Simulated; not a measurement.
## Two states of TiO

```xyz
4
Lattice="2.2847 2.2847 0.0000 -2.2847 2.2847 0.0000 0.0000 0.0000 4.5694" Properties=species:S:1:pos:R:3 pbc="T T T"
Ti    0.0000    0.0000    0.0000
Ti    0.0000    2.2847    2.2847
O     0.0000    0.0000    2.2847
O     0.0000    2.2847    0.0000
```

The numbers come from plane-wave PAW DFT: PBE, with U_eff = 3.56 eV on Ti d (all-electron-ortho-atomic projectors), 420 eV, 7×7×5 Γ-centred k points, fermi-dirac occupations (width 0.0192 eV). Nothing was relaxed.

State A: Ti1 up, Ti2 up (collinear spin). State B: Ti1 up, Ti2 down (collinear spin).

Q: Compare the two self-consistent states.

A: State B is lower by 71.3 meV an atom at zero smearing.

```json
{"state": "A", "free energy (meV/atom)": "71.3", "largest moment in a small sphere (μB)": "1.44", "net moment (μB/cell)": "4.00", "gap on mesh (eV)": "0.18", "pressure (GPa)": "-1.7", "largest force (eV/Å)": "0.00"}
{"state": "B", "free energy (meV/atom)": "0.0", "largest moment in a small sphere (μB)": "1.39", "net moment (μB/cell)": "0.00", "gap on mesh (eV)": "1.00", "pressure (GPa)": "-4.8", "largest force (eV/Å)": "0.00"}
```

Origin: a known structure type with other elements, at an estimated volume, so it need not be a known compound. Caveats: an odd or shifted mesh can miss the band edges, so this level's true gap may be smaller.

Time and hardware: of two timed runs behind this (inputs of 4 atoms), the shorter took 58 s of wall time and the longer 78 s, on one thread (processor not recorded). The program was a development build.
